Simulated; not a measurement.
## ZrIr$_{3}$ from its elements: all-electron against pseudopotential results

```yaml
crystal:
  lattice:
    - [3.97653, 0.00000, 0.00000]
    - [0.00000, 3.97653, 0.00000]
    - [0.00000, 0.00000, 3.97653]
  atoms:
    - { symbol: Zr, position: [0.00000, 0.00000, 0.00000] }
    - { symbol: Ir, position: [0.00000, 0.50000, 0.50000] }
    - { symbol: Ir, position: [0.50000, 0.00000, 0.50000] }
    - { symbol: Ir, position: [0.50000, 0.50000, 0.00000] }
```

The cell comes from a relaxation on PAW files under the same functional, begun from a database entry that needn't be the ground state.

Computed with an electronic-structure code; functional PBE, scalar-relativistic. Settings: a Γ-centred 9×9×9 k mesh, Fermi–Dirac smearing of 0.05 eV, no spin polarisation. Methods: LAPW: all electrons, basis error target 0.5 meV/atom; PAW: frozen-core files, cutoff 420 eV.

The elements are taken as Ir fcc, Zr hcp, each relaxed on PAW files under the same functional and computed by the same method as the compound; zero-point and thermal terms are left out.

Spin–orbit coupling is left out, which matters for the heavy atoms.

**Question.** Give the formation energy by each method, with the residual pressure at this cell and the LAPW gap.

**Answer.** 

```csv
method,ΔE(formation) (eV/atom),P at this cell (GPa),gap (eV)
LAPW,-0.736,-0.01,0.00
PAW,-0.736,0.00,–
```

**Question.** Give the LAPW value for one formula unit in kJ/mol.

**Answer.** -0.736 eV/atom × 4 atoms × 96.485 kJ/(mol·eV) = -284.1 kJ/mol, at zero temperature and without zero-point motion.

**Question.** How does the cell move when LAPW relaxes it further?

**Answer.** It takes no step: the LAPW pressure of -0.01 GPa and the forces already lie within the run's tolerances.

Run times: 3 timed runs behind this (inputs of 4 atoms) needed 2.6 to 94 s of wall time each, on 2 threads of Arm Neoverse V1. Launch command: `dft run input.yaml --threads 2 --pin off --max-ram 6144MiB --backend cpu --events-out ev --progress --plain --runs-dir out`. The hosts were shared, and the program was a development build.
